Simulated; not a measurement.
What DFT gives for LuInPd

```
Lu In Pd
1.0
     7.05539    0.00000    0.00000
     0.00000    4.22240    0.00000
     0.00000    0.00000    8.66925
Lu In Pd
4 4 4
Direct
  0.03837 0.25000 0.82488
  0.46163 0.75000 0.32488
  0.53837 0.25000 0.67512
  0.96163 0.75000 0.17512
  0.14215 0.25000 0.44103
  0.35785 0.75000 0.94103
  0.64215 0.25000 0.05897
  0.85785 0.75000 0.55897
  0.74589 0.25000 0.36541
  0.75411 0.75000 0.86541
  0.24589 0.25000 0.13459
  0.25411 0.75000 0.63459
```

Level: PBE, no spin polarisation; 420 eV; 5×8×4 Γ-centred mesh; fermi-dirac occupations (width 0.0216 eV); the program, fixed geometry.

At the Fermi level: It is a metal, with about 6.6 states/eV a cell as the mean within 0.25 eV of the Fermi level, mostly Lu d (43 %) and In p (34 %).
Charges: Bader charges in e: Lu +1.53, In -0.11, Pd -1.42. In the mean Lu gives up most and Pd takes most.
Contacts: In–Pd at 2.76 Å: least valence density 0.31 e/Å³ and ELF 0.29 there. Lu–Pd at 2.93 Å: least valence density 0.23 e/Å³ and ELF 0.20 there. In–In at 3.09 Å: least valence density 0.19 e/Å³ and ELF 0.31 there. Both are smooth PAW fields, read partly inside the augmentation spheres.
Formation energy: -0.73 eV an atom against the elements' usual phases (free molecules for gases, crystals otherwise, with no correction for O₂ or N₂), so it is bound against them; other compounds may still compete. Relaxing would lower it.
Forces: The largest is on In6 (and as large on other atoms): 0.16 eV/Å, components (-0.12, 0.00, 0.11). It makes 115° with the line to a nearest neighbour, Pd12 at 2.76 Å.

Origin: a known structure type with other elements, at an estimated volume, so it need not be a known compound.

Time and hardware: the run behind this (12 atoms in its input) needed 5.2 min of wall time on one thread (processor not recorded). The program was a development build.
